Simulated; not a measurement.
Level of theory: DFT PBE, scalar-relativistic, plane waves, PAW. Several structures of Zr3Si2F were relaxed, and the powder pattern of one of them was computed from 10° to 70° in 2θ (λ = 1.5406 Å; lines under 1 % are left out).

Cu Kα1 powder pattern (kinematic, no thermal factors).
| 2θ (°) | relative intensity |
| --- | --- |
| 15.38 | 70 |
| 23.94 | 30 |
| 28.58 | 21 |
| 31.04 | 86 |
| 36.24 | 45 |
| 39.58 | 100 |
| 41.46 | 11 |
| 48.44 | 9 |
| 49.01 | 13 |
| 51.68 | 6 |
| 53.72 | 14 |
| 55.22 | 28 |
| 57.68 | 4 |
| 59.16 | 26 |
| 61.03 | 14 |
| 63.34 | 4 |
| 64.71 | 10 |
| 66.09 | 6 |

Task: Which structure gives it?
1.

```
Zr Si F
1.0
     2.99260    1.72778    3.30085
    -2.99260    1.72778    3.30085
     0.00000   -3.45555    3.30085
Zr Si F
3 2 1
Direct
  0.50000 0.00000 0.50000
  0.00000 0.50000 0.50000
  0.50000 0.50000 0.00000
  0.11491 0.11491 0.11491
  0.88509 0.88509 0.88509
  0.50000 0.50000 0.50000
```

2.

```
Zr Si F
1.0
     2.85860    0.00000    0.00000
     0.00000    2.85860    0.00000
     0.00000    0.00000   13.39531
Zr Si F
3 2 1
Cartesian
  0.0000 0.0000 4.7663
  0.0000 0.0000 8.6290
  1.4293 1.4293 0.0000
  1.4293 0.0000 2.4290
  0.0000 1.4293 10.9663
  1.4293 1.4293 6.6977
```

3.

```
Zr Si F
1.0
     6.64840    0.00000    0.00000
    -3.32420    5.75768    0.00000
     0.00000    0.00000    3.71419
Zr Si F
3 2 1
Direct
  0.50000 0.00000 0.00000
  0.00000 0.50000 0.00000
  0.50000 0.50000 0.00000
  0.66667 0.33333 0.50000
  0.33333 0.66667 0.50000
  0.00000 0.00000 0.50000
```

Result: 3. Its strongest line, at 2θ = 39.58°, has d = λ/(2 sin θ) = 2.275 Å and is the (2 0 1) reflection of the conventional P6/mmm cell with a = 6.648 Å, c = 3.714 Å. The others have their strongest lines at 35.8° (1); 41.5° (2).

The cells needn't be stable.
